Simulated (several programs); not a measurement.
AlAs (zincblende) from semi-empirical methods to plane-wave DFT

Measured values to be reproduced:
- band gap: 2.153 eV (indirect gap; 300 K; a printed reference work on property tables of III-V semiconductor materials)
- volume: 22.67 Å³ an atom (from the lattice constants; cubic lattice constant; 300 K; a printed reference work on crystal structure and lattice constants of semiconductors)

AlAs in the zincblende structure, relaxed with r2SCAN in the unnamed code, was computed with several methods. The symmetry is F-43m (No. 216, cubic); a = 5.678 Å in the conventional setting, 22.88 Å³ an atom. Around Al lie 4 As at 2.46 Å; around As lie 4 Al at 2.46 Å. No spin polarisation and no zero-point or thermal motion.

```
CELL_PARAMETERS angstrom
0.00000 2.83892 2.83892
2.83892 0.00000 2.83892
2.83892 2.83892 0.00000
ATOMIC_POSITIONS crystal
Al 0.00000 0.00000 0.00000
As 0.25000 0.25000 0.25000
```

Gaps and times are for a single point on this cell; volume and bulk modulus come from each method's own relaxation or energy curve at fixed shape. Times are rough, from shared hosts (Arm Neoverse V1; Arm Neoverse V2; Intel Xeon Platinum 8375C CPU @ 2.90GHz), and each method has its own mesh and cell size. PM6 (MOPAC), PM7 (MOPAC), GFN1-xTB (tblite), GFN2-xTB (tblite) treat a cluster of cells at its zone centre, which samples few k points: where these miss a band edge, the gap comes out too large for that reason alone. Gaps from k meshes are read at a limited set of points (mesh, symmetry points, PBE's band edges), so each method's own least gap may be somewhat smaller. xTB and the PM methods were fitted mostly to molecules, and can miss a solid's gap by electronvolts. Minimal bases can be far off for gaps. Times of the plane-wave ladder aren't listed, since it ran on unlike processors and cards. GLLB-SC's gap includes the derivative discontinuity. G0W0 is at finite bands, cutoff and mesh. d marks a direct gap, i an indirect one (no mark: not told apart), a dash a value that wasn't computed or didn't pass its checks.

```
                               method              kind  gap (eV)  own volume (Å³/atom)  bulk modulus (GPa)  atoms computed  processor time
                               PBEsol         semilocal         –                 22.84                   –               2               –
 light PBE (260 eV and a coarse mesh)  light plane-wave    1.44 i                     –                   –               2          0.83 s
                                  LDA         semilocal    1.37 i                 22.29                   –               2               –
                                  PBE         semilocal    1.46 i                 23.50                  67               2               –
                       PBE/SZV (CP2K)       small basis    2.29 d                 24.48                  67               2               –
               PBE/single zeta (GPAW)       small basis    1.66 d                     –                   –               2               –
                               r2SCAN         semilocal    1.81 i                 22.88                  76               2               –
                    GFN1-xTB (tblite)     tight binding      0.57                     –                   –         cluster               –
                       GLLB-SC (GPAW)   model potential      2.52                     –                   –               2               –
                    GFN2-xTB (tblite)     tight binding      1.75                 24.13                  55         cluster               –
                      PBE/DZVP (CP2K)       small basis    1.62 i                 23.71                  67               2               –
                              PBE+SOC         semilocal    1.36 i                     –                   –               2               –
                          PM6 (MOPAC)    semi-empirical      3.21                     –                   –         cluster               –
                          PM7 (MOPAC)    semi-empirical      7.65                 22.27                 152         cluster               –
G0W0@r2SCAN (180 eV screening cutoff)         many-body      2.33                     –                   –               2               –
   G0W0@LDA (140 eV screening cutoff)         many-body      2.03                     –                   –               2               –
   G0W0@PBE (260 eV screening cutoff)         many-body      2.21                     –                   –               2               –
                              LC-ωPBE            hybrid    6.30 i                     –                   –               2               –
  G0W0@PBE0 (180 eV screening cutoff)         many-body      2.63                     –                   –               2               –
                                 PBE0            hybrid    2.75 i                     –                   –               2               –
                                HSE06            hybrid    2.09 i                 22.94                   –               2               –
 G0W0@HSE06 (180 eV screening cutoff)         many-body      2.46                     –                   –               2               –
                         Hartree-Fock    exact exchange    7.39 i                     –                   –               2               –
                             DDH-PBE0            hybrid    2.00 i                     –                   –               2               –
                            HSE06+SOC            hybrid    2.00 i                     –                   –               2               –
```

Against HSE06 (2.09 eV) and with closed or daggered gaps left aside, the nearest gap at the points sampled is that of G0W0@LDA (140 eV screening cutoff) (-0.06 eV) and the farthest that of PM7 (MOPAC) (+5.56 eV). HSE06 is only a yardstick of convenience, and nearness to it can be luck.

Volumes against r2SCAN's: PBEsol -0.2 %, LDA -2.6 %, PBE +2.7 %, PBE/SZV (CP2K) +7.0 %, GFN2-xTB (tblite) +5.5 %, PBE/DZVP (CP2K) +3.6 %, PM7 (MOPAC) -2.6 %, HSE06 +0.2 %.

Comparison with experiment:
- Band gap, measured 2.153 eV: light PBE (260 eV and a coarse mesh) -0.71 eV, LDA -0.79 eV, PBE -0.69 eV, PBE/SZV (CP2K) +0.14 eV, PBE/single zeta (GPAW) -0.49 eV, r2SCAN -0.34 eV, GFN1-xTB (tblite) -1.59 eV, GLLB-SC (GPAW) +0.37 eV, GFN2-xTB (tblite) -0.40 eV, PBE/DZVP (CP2K) -0.53 eV, PBE+SOC -0.79 eV, PM6 (MOPAC) +1.06 eV, PM7 (MOPAC) +5.50 eV, G0W0@r2SCAN (180 eV screening cutoff) +0.17 eV, G0W0@LDA (140 eV screening cutoff) -0.13 eV, G0W0@PBE (260 eV screening cutoff) +0.05 eV, LC-ωPBE +4.14 eV, G0W0@PBE0 (180 eV screening cutoff) +0.48 eV, PBE0 +0.60 eV, HSE06 -0.06 eV, G0W0@HSE06 (180 eV screening cutoff) +0.30 eV, Hartree-Fock +5.23 eV, DDH-PBE0 -0.15 eV, HSE06+SOC -0.15 eV.
- Volume, measured 22.67 Å³ an atom: PBEsol +0.7 %, LDA -1.7 %, PBE +3.6 %, PBE/SZV (CP2K) +8.0 %, r2SCAN +0.9 %, GFN2-xTB (tblite) +6.4 %, PBE/DZVP (CP2K) +4.6 %, PM7 (MOPAC) -1.8 %, HSE06 +1.2 %.
The calculations are for a static lattice; samples hold vibrations, temperature and, in optical gaps, excitons. A measured value is shown where most reports agree with it, and only for the quantities listed.

Only the rows marked +SOC include spin-orbit coupling.
